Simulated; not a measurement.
**Structures of TiAg3: which is lowest?**

Plane-wave DFT with scalar-relativistic PAW potentials, cutoff 420 eV, Γ-centred meshes chosen by cell and gap, Gaussian smearing with energies taken to zero width. Every cell was relaxed (cell and atoms) in a run of its own, within the symmetry of its start. Functional: PBE.

Relaxed structures (starts from databases or built by putting these elements on another compound's sites):
A. I4/mmm, 4 atoms in the computed cell, a = 4.255 Å, c = 7.689 Å; sites (symmetry × multiplicity) Ti 4/mmm × 2, Ag -4m2 × 4 + 4/mmm × 2; start: built
B. Fm-3m, 4 atoms in the computed cell, a = 6.531 Å; sites (symmetry × multiplicity) Ti m-3m × 4, Ag -43m × 8 + m-3m × 4; start: built

Problem. Rank them by energy. Could pressure change the order?

Solution.
```tsv
structure	group	E − E(lowest) (meV/atom)	V (Å³/atom)	gap on mesh (eV)
A	I4/mmm	0.0	17.40	0.00
B	Fm-3m	8.5	17.41	0.00
```

A is lowest, 8 meV/atom under B. The two lowest differ in volume by under 3 %, too little for a first-order estimate of what pressure does to that pair (other pairs aren't weighed here); with rigid cells even 3 % in favour of the higher one would need about 3 GPa. Other structures may lie lower than all of these, and vibrations aren't counted.

Of two timed runs behind this (PBE cell relaxation; inputs of 4 atoms), the shorter needed 39 s of wall time and the longer 5.1 min, on one thread of Arm Neoverse V2. Launch command: `dft run input.yaml --threads 1 --pin off --max-ram 2560MiB --backend cpu --events-out ev --progress --plain --runs-dir out`. The hosts were shared, and the program was a development build.
